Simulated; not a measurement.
Input

```yaml
crystal:
  lattice:
    - [14.0, 0.0, 0.0]
    - [0.0, 14.4, 0.0]
    - [0.0, 0.0, 14.8]
  atoms:
    - { symbol: Os, position: [0.5, 0.5, 0.5], spin: 2.0 }
  symmetry: { detect: false, time_reversal: true }
hamiltonian:
  xc: pbesol
  pseudopotentials:
    kind: paw
    paw:
      Os: "pseudopotentials/Os.paw"
basis:
  ecutwfc: 420
  fft_grid_basis: typed
kpoints:
  mp_grid: { grid: [1, 1, 1], shift: [0, 0, 0] }
magnetization:
  spin_polarized: true
scf:
  occupations: { method: fermi_dirac, width: 0.01 }
```

and its output:

```
Warning: the record states the generating functional pbe (its physics header spells it `PBE`), which answers neither for hamiltonian.xc's functional nor for the pbesol family's — results may be inconsistent (PPs are generated against a specific XC)
Engine: dft, aarch64-unknown-linux-gnu
Pseudopotentials: kind: paw
Pseudopotential: Os, paw, valence charge 16, recommended cutoff 420 eV (normal) 
Functional definition: PBEsol
  exchange = pbesol_x
  correlation = pbesol_c
Crystal: 1 atoms, lattice volume = 2983.680 Å³
Basis set: ecut = 420 eV, 58327 PW (Γ)
Bands: 13, of which v1, the nominal top of the filled ones, is band 8 counted from 1 (7 counted from 0)
Symmetry: 1 space group operations
k-points: 1
Non-local potential: Os, projectors of the file, l = 0: 3, l = 1: 2, l = 2: 2, l = 3: 1
PAW form: soft (Blöchl's): semilocal exchange-correlation on the pseudo side does not see the compensation charge
PAW frozen core: Os, regenerated for the run's functional, and the local potential with it (the file was generated under x = pbe(κ = 0.804, μ = 0.2195149727645171), c = pbe(β = 0.06672455060314922))
PAW one-centre angular grid: Os, 590 points (default); XC on 64 Gauss nodes
Initial density: superposition of atomic densities (neutral atoms: chi_scale 0, normalization atom)
Starting moments: Σ|m| = 2 μB on 1 of 1 site
Initial wavefunctions: pseudopotential atomic-orbital guess
Functional: x = pbesol(κ = 0.804, μ = 0.12345679012345678), c = pbesol(β = 0.046)
iter 1 solved again at ethr=2.91e-5 eV; its pass at ethr=3.10e-3 eV (dr2=4.66e-3 eV) is discarded
SCF iter   1: F=—  HF=-11241.794556 eV  |F-HF|=—  |Δ(HF+E_count)|=         —  Δρ=7.24e-3 (↑6.46e-3 ↓7.24e-3)  dr2=1.02e-1  dr2_m=1.19e0  M=4.000 μB ∫|m|=4.009 μB  β_m=0.30  ethr=2.91e-5  ⟨swp⟩=3.5  Hψ=222  notcnv=0
Mixer restart at iter 1: flushing history
eigensolver tolerance schedule calibrated: the retry pair's looser diagonalisation under-reported the residual by θ = 0.95 (0.47/decade); ethr = c·dr2/N_el runs at the constant in force after the calibration composes with the one it found (an armed cap, an earlier calibration), c = 4.5e-3
SCF iter   2: F=—  HF=-11241.667119 eV  |F-HF|=—  |Δ(HF+E_count)|=   1.27e-1  Δρ=5.12e-3 (↑4.58e-3 ↓5.12e-3)  dr2=5.12e-2  dr2_m=6.00e-1  M=4.000 μB ∫|m|=4.013 μB  β_m=0.65  ethr=2.88e-5  ⟨swp⟩=3.5  Hψ=61  notcnv=0
SCF iter   3: F=—  HF=-11241.565045 eV  |F-HF|=—  |Δ(HF+E_count)|=   1.02e-1  Δρ=1.11e-4 (↑1.06e-4 ↓1.11e-4)  dr2=2.26e-4  dr2_m=2.43e-4  M=4.000 μB ∫|m|=4.036 μB  β_m=0.78  ethr=1.44e-5  ⟨swp⟩=4.5  Hψ=85  notcnv=0
SCF iter   4: F=—  HF=-11241.565974 eV  |F-HF|=—  |Δ(HF+E_count)|=   9.29e-4  Δρ=3.54e-5 (↑3.54e-5 ↓3.41e-5)  dr2=4.24e-5  dr2_m=2.30e-5  M=4.000 μB ∫|m|=4.037 μB  β_m=0.84  ethr=6.36e-8  ⟨swp⟩=3.5  Hψ=76  notcnv=0
SCF iter   5: F=—  HF=-11241.566085 eV  |F-HF|=—  |Δ(HF+E_count)|=   1.11e-4  Δρ=2.20e-5 (↑2.20e-5 ↓1.08e-5)  dr2=3.64e-5  dr2_m=2.28e-6  M=4.000 μB ∫|m|=4.038 μB  β_m=0.69  ethr=1.19e-8  ⟨swp⟩=3.0  Hψ=54  notcnv=0
SCF iter   6: F=—  HF=-11241.566067 eV  |F-HF|=—  |Δ(HF+E_count)|=   1.78e-5  Δρ=2.82e-6 (↑1.62e-6 ↓2.82e-6)  dr2=9.48e-8  dr2_m=1.04e-7  M=4.000 μB ∫|m|=4.038 μB  β_m=0.74  ethr=1.03e-8  ⟨swp⟩=3.0  Hψ=48  notcnv=0
SCF iter   7: F=—  HF=-11241.566068 eV  |F-HF|=—  |Δ(HF+E_count)|=   2.98e-7  Δρ=1.77e-6 (↑5.95e-7 ↓1.77e-6)  dr2=3.29e-8  dr2_m=3.34e-8  M=4.000 μB ∫|m|=4.038 μB  β_m=0.87  ethr=2.67e-11  ⟨swp⟩=3.0  Hψ=52  notcnv=0
SCF iter   8: F=—  HF=-11241.566068 eV  |F-HF|=—  |Δ(HF+E_count)|=   7.93e-8  Δρ=1.16e-6 (↑4.18e-7 ↓1.16e-6)  dr2=5.21e-8  dr2_m=1.13e-8  M=4.000 μB ∫|m|=4.038 μB  β_m=0.82  ethr=9.27e-12  ⟨swp⟩=3.0  Hψ=52  notcnv=0
SCF iter   9: F=—  HF=-11241.566068 eV  |F-HF|=—  |Δ(HF+E_count)|=   1.40e-8  Δρ=6.27e-7 (↑1.74e-7 ↓6.27e-7)  dr2=1.24e-8  dr2_m=3.14e-9  M=4.000 μB ∫|m|=4.038 μB  β_m=0.73  ethr=9.27e-12  ⟨swp⟩=3.0  Hψ=52  notcnv=0
SCF iter  10: F=-11241.566068 eV  HF=-11241.566068 eV  |F-HF|=3.21e-9  |Δ(HF+E_count)|=   5.08e-9  Δρ=1.46e-6 (↑9.16e-8 ↓1.46e-6)  dr2=3.02e-8  dr2_m=1.52e-8  M=4.000 μB ∫|m|=4.038 μB  ethr=3.50e-12  ⟨swp⟩=1.0  Hψ=85  notcnv=0
SCF 1 converged in 10 iterations: F = -11241.566068 eV  dr2 = 3.02e-8
iteration 10: the least curvature of the free energy that was read at this close is 0.001 (0.104 in the run's own bands): near zero (its residual is 0.003), and the free energy falls along no way that was tried (none was if the reading's last walks met no value under 0.05)
smearing (spin ↓): bands 5 to 6 share 1.000 electrons (bands counted from 0; each is filled to between 0.4994 and 0.5006 of a full level; at each k-point the levels lie within 4.7e-5 eV, against a smearing width of 0.0100 eV). The entropy term TS of this state is 0.0139 eV
SCF converged after 10 iterations
Magnetization: 4.0000 μB (10.0000 up, 6.0000 down)
Absolute magnetization: 4.0380 μB (∫|ρ↑−ρ↓|, with the PAW one-centre terms)
Spin contamination: 0.0105 ħ² per cell (⟨S²⟩ above its minimum at these occupations)
Per-site moments (μB) at R_I (Å): [(4.000021553692122, 5.775)]
Free energy (F): -11241.566068 eV
Harris-Foulkes:  -11241.566068 eV  (|F-HF|=3.21e-9)
Internal energy: -11241.552205 eV  (E = F + TS)
E sigma→0 (E₀):  -11241.559136 eV
Entropy (-TS):   -0.013863 eV (-13.863 meV/atom)
Fermi energy:    -4.908125 eV
--- Per-component energies (eV) ---
  E_band       = -536.442140
  E_kinetic    = 553.213559
  E_local      = -3989.752967  (includes V_loc(G=0)·N_el)
  E_nonlocal   = 4.505126
  E_hartree    = 1689.761452
  E_xc         = -256.415987
  E_vxc        = -271.931131  (∫ρ·V_xc dr)
  E_paw        = -8880.137606  (= ΣΔE_a)
  E_vpaw       = -211.999596  (= ΣTr[D̂ρ^β])
  E_aug_tail   = -0.000071  (compensation charges beyond the density's cutoff)
  E_ewald      = -362.973644
  E_core_change = 0.247933  (= ΣΔE_core)
  E_smearing   = -0.013863  (= −TS)
  E_closure    = -0.000000  (closes the sum)
  Σ components = -11241.566068   (vs F -11241.566068, Δ=0.00e0)
--- Band table (eV) ---
  k-point 0 ↑: bands = ["-91.8957", "-51.4533", "-51.4530", "-51.4517", "-7.2216", "-7.2213", "-7.2212", "-6.8673", "-6.8658", "-6.5610", "-1.2801", "-1.2794", "-1.2787"]
  k-point 0 ↓: bands = ["-90.2168", "-49.2953", "-49.2952", "-49.2946", "-5.2202", "-4.9081", "-4.9081", "-4.5081", "-4.5073", "-4.5072", "-0.8177", "-0.8161", "-0.8144"]
```

Launched by

```sh
dft run input.yaml --threads 4 --pin off --max-ram 8192MiB --backend cpu --events-out ev --progress --plain --runs-dir out
```

On 4 threads of Arm Neoverse V1 (shared host) this took about 39 s of wall time and 150 s of CPU time, with 1.6 GiB at the peak.
